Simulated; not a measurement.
# CsCl: the cost of one run

Program: an electronic-structure code. Level of theory: reference: DFT PBE, plane waves, PAW, scalar-relativistic, no spin polarisation. These are calculated values, not measurements.

1 further run of the same task is left out (it didn't finish).

## Step 1: The structure to begin with

The structure is cubic, space group Fm-3m (No. 225). Conventional cell: a = 6.496 Å, b = 6.496 Å, c = 6.496 Å, α = 90.00°, β = 90.00°, γ = 90.00°. Around Cs (site symmetry m-3m) lie 6 Cl at 3.25 Å. Cl (site symmetry m-3m) is surrounded by 6 Cs at 3.25 Å.

Coordinates:

```
Cs Cl
1.0
     0.00000    3.24799    3.24799
     3.24799    0.00000    3.24799
     3.24799    3.24799    0.00000
Cs Cl
1 1
Cartesian
  0.0000 0.0000 0.0000
  3.2480 3.2480 3.2480
```

## Step 2: Baseline

The input, input.yaml:

```yaml
crystal:
  lattice:
    - [0.0, 3.247991, 3.247991]
    - [3.247991, 0.0, 3.247991]
    - [3.247991, 3.247991, 0.0]
  atoms:
    - { symbol: Cs, position: [0.0, 0.0, 0.0] }
    - { symbol: Cl, position: [0.5, 0.5, 0.5] }
  symmetry: { tolerance: 0.0003 }
kpoints:
  mp_grid: { grid: [5, 5, 5], shift: [0, 0, 0] }
magnetization:
  spin_polarized: false
scf:
  occupations: { method: fermi_dirac }
hamiltonian:
  pseudopotentials: { kind: paw }
  xc: pbe
basis:
  ecutwfc: 420
output:
  forces: true
  stress: true
  eigenvalues: true
  write_density: true
  write_potential: true
  elf: true
  volumetric_format: npy
relax:
  max_steps: 40
  cell: {}
```

On the command line:

```sh
dft run input.yaml --threads 1 --pin off --max-ram 2560MiB --backend cpu --events-out ev --progress --plain --runs-dir out
```

What time and memory should one allow on 1 thread of Intel Xeon Platinum 8259CL at 2.50GHz (Skylake/Cascade Lake), shared host?

About 7.5 s, with a peak of 0.46 GiB.
